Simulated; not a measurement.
A relaxed cell of GaAs is given with its symmetry left out. The cell was found from a structure generator's guess, not taken from experiment.

These are results of an electronic-structure code, DFT PBE+D3(BJ), scalar-relativistic, plane waves, PAW, not measurements. Cutoff 420 eV, Γ-centred mesh, Gaussian smearing, no spin polarisation.

```cif
data_structure
_symmetry_space_group_name_H-M 'P 1'
_symmetry_Int_Tables_number 1
_cell_length_a 4.0726
_cell_length_b 4.0726
_cell_length_c 4.3757
_cell_angle_alpha 90.000
_cell_angle_beta 90.000
_cell_angle_gamma 120.000
_cell_volume 62.85
loop_
_atom_site_label
_atom_site_type_symbol
_atom_site_fract_x
_atom_site_fract_y
_atom_site_fract_z
_atom_site_occupancy
Ga1 Ga 0.66667 0.33333 0.00000 1
As1 As 0.00000 0.00000 0.00000 1
```

Energies over the elements count from the elements' standard structures at the same level, with no fitted energy shifts.

**Question.** Find its symmetry and describe it.

**Answer.** P-6m2 (No. 187). Conventional cell: a = 4.073 Å, c = 4.376 Å. Around Ga lie 3 As at 2.35 Å; As has 3 Ga at 2.35 Å.

**Question.** How far does it lie from the elements in energy?

**Answer.** +0.27 eV/atom. A positive value: parting into the elements would lower its energy.

**Question.** Is it a metal?

**Answer.** Yes, bands cross the Fermi level on the 18×18×16 mesh.

The last run used an 18×18×16 mesh (in the run's order of axes) for its 2-atom cell and Gaussian smearing of 0.10 eV. Symmetry constrained the relaxation, so the result can be a saddle point. Another cell of GaAs relaxed alike, in P6_3/mmc, lies 70 meV/atom lower, so this cell isn't the stable form at this level.

Wall-clock times, where recorded: PBE+D3(BJ) single point (2 atoms), 6 s; PBE+D3(BJ) cell relaxation (2 runs, 2 to 4 atoms), 76 s to 19 min each. They ran on one thread of Arm Neoverse N1. Launch command: `dft run input.yaml --threads 1 --pin off --max-ram 2560MiB --backend cpu --events-out ev --progress --plain --runs-dir out`. The times give a sense of scale, and aren't a controlled comparison. The hosts were shared, and the program was a development build.
